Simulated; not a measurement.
## Zn5S2O3: competing structures

All numbers below come from an electronic-structure code, DFT PBE, scalar-relativistic, plane waves, PAW. All cells share a 420 eV cutoff and Γ-centred k meshes spaced at most about 0.3 Å⁻¹ (about 0.25 or finer for metals, 2π included). No spin polarisation.

The zero of energy is the elements' standard structures at the same level (O₂ as a molecule); no fitted shifts are applied.

These are static total energies at zero pressure. Only the structures computed here compete, so a lower one can exist. Weakly bound directions are ill-defined at this level, which has no dispersion term (I4/mmm at 13.8 Å³/atom), and this can change margins and order among such cells. Kohn–Sham gaps at this level usually fall short of measured ones. The zero gap of R-3m may come from the functional, which often closes small gaps. The reference form of S is held partly by dispersion forces, which this level lacks.

Invented guesses were relaxed alike, and ends that match in structure were merged. ΔE counts from the first row. Coordination counts O or S atoms around Zn (for each partner element, those within 1.25 times its shortest distance or 1.15 times the sum of covalent radii, where it is the nearest in units of that sum or under 1.3; a plus sign parts groups by distance over the sum of covalent radii; the shortest distance is added where it exceeds 1.18 times the sum of covalent radii; a slash parts the counts of unlike sites). The ends were matched against large subsets of the Crystallography Open Database and the Materials Project, so a missing match doesn't prove that a structure is unreported.

```
#                        reached from  type and space group  atoms  Å³/atom       coordination  ΔE (meV/atom)  gap on mesh (eV)  in databases
1  S and O ordered on rock salt sites      I4/mmm (No. 139)     10     13.8           Zn 5/2+4              0              0.14      no match
2  S and O ordered on rock salt sites        R-3m (No. 166)     10     12.6  Zn 6/6 from 2.2 Å             55              0.00      no match
3  S and O ordered on rock salt sites      I4/mmm (No. 139)     10     12.9           Zn 2+4/6             92              0.51      no match
```

The lowest: Space group I4/mmm (No. 139), tetragonal, a = 3.414 Å, c = 23.609 Å. Zn on a site of symmetry 4mm has 1 O at 1.95 Å, 1 S at 2.38 Å and 4 O at 2.41 Å; around Zn on a site of symmetry 4/mmm lie 2 O at 1.94 Å and 4 O at 2.41 Å; around Zn on a second site of symmetry 4mm lie 1 O at 2.02 Å and 4 S at 2.44 Å; S is surrounded by 5 Zn at 2.38–2.44 Å; around O on a site of symmetry 4/mmm lie 2 Zn at 1.95 Å and 4 Zn at 2.41 Å; 1 more site not described. Its energy over the elements is −0.890 eV/atom. It lies below the elements, which doesn't yet make it stable against other compounds or structures. An observed structure of this formula, if there is one, may be missing.

Space group I4/mmm (No. 139). a = 3.414 Å, b = 3.414 Å, c = 23.609 Å, α = 90.00°, β = 90.00°, γ = 90.00°
```json
{"atom": "Zn", "site": "4e", "symmetry": "4mm", "x": "0.5000", "y": "0.5000", "z": "0.4173"}
{"atom": "Zn", "site": "2b", "symmetry": "4/mmm", "x": "0.5000", "y": "0.5000", "z": "0.0000"}
{"atom": "Zn", "site": "4e", "symmetry": "4mm", "x": "0.5000", "y": "0.5000", "z": "0.1679"}
{"atom": "S", "site": "4e", "symmetry": "4mm", "x": "0.0000", "y": "0.0000", "z": "0.1836"}
{"atom": "O", "site": "2a", "symmetry": "4/mmm", "x": "0.0000", "y": "0.0000", "z": "0.0000"}
{"atom": "O", "site": "4e", "symmetry": "4mm", "x": "0.5000", "y": "0.5000", "z": "0.0824"}
```

The second: Space group R-3m (No. 166), trigonal, a = 3.301 Å, c = 39.955 Å. Zn on a site of symmetry 3m is surrounded by 6 O at 2.24–2.25 Å; Zn on a second site of symmetry 3m is surrounded by 3 O at 2.25 Å and 3 S at 2.47 Å; S is surrounded by 6 Zn at 2.46–2.47 Å; O on a site of symmetry 3m is surrounded by 6 Zn at 2.25 Å; 2 more sites not described. Counting O or S atoms around Zn, the first has Zn 5/2+4 and the second has Zn 6/6 from 2.2 Å. Cells relaxed within their symmetry can be saddle points. Some types were kept out of the candidates beforehand, so the set may lack a known form.
